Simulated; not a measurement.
# Two states of VO2

```yaml
crystal:
  lattice:
    - [4.60952, 0.00000, 0.00000]
    - [0.00000, 4.60952, 0.00000]
    - [0.00000, 0.00000, 3.03008]
  atoms:
    - { symbol: V, position: [0.00000, 0.00000, 0.00000] }
    - { symbol: V, position: [0.50000, 0.50000, 0.50000] }
    - { symbol: O, position: [0.30400, 0.30400, 0.00000] }
    - { symbol: O, position: [0.69600, 0.69600, 0.00000] }
    - { symbol: O, position: [0.80400, 0.19600, 0.50000] }
    - { symbol: O, position: [0.19600, 0.80400, 0.50000] }
```

Level: PBE, with U_eff = 6.83 eV on V d (all-electron-ortho-atomic projectors); 420 eV; 5×5×8 Γ-centred mesh; fermi-dirac occupations (width 0.089 eV); the program, fixed geometry.

State A: V1 up, V2 down (collinear spin). State B: V1 up, V2 up (collinear spin).

Problem. Compare the two self-consistent states.

Solution. State B is lower by 6.6 meV an atom at zero smearing.

| state | free energy (meV/atom) | largest moment in a small sphere (μB) | net moment (μB/cell) | gap on mesh (eV) | pressure (GPa) | largest force (eV/Å) |
| --- | --- | --- | --- | --- | --- | --- |
| A | 6.6 | 0.90 | 0.00 | 1.68 | -8.2 | 0.26 |
| B | 0.0 | 0.96 | 2.00 | 1.22 | -8.1 | 0.24 |

Origin: a known structure type with other elements, at an estimated volume, so it need not be a known compound. Caveats: an odd or shifted mesh can miss the band edges, so this level's true gap may be smaller.

Of two timed runs behind this (inputs of 6 atoms), the shorter took 50 s of wall time and the longer 1.7 min, on one thread (processor not recorded). The program was a development build.
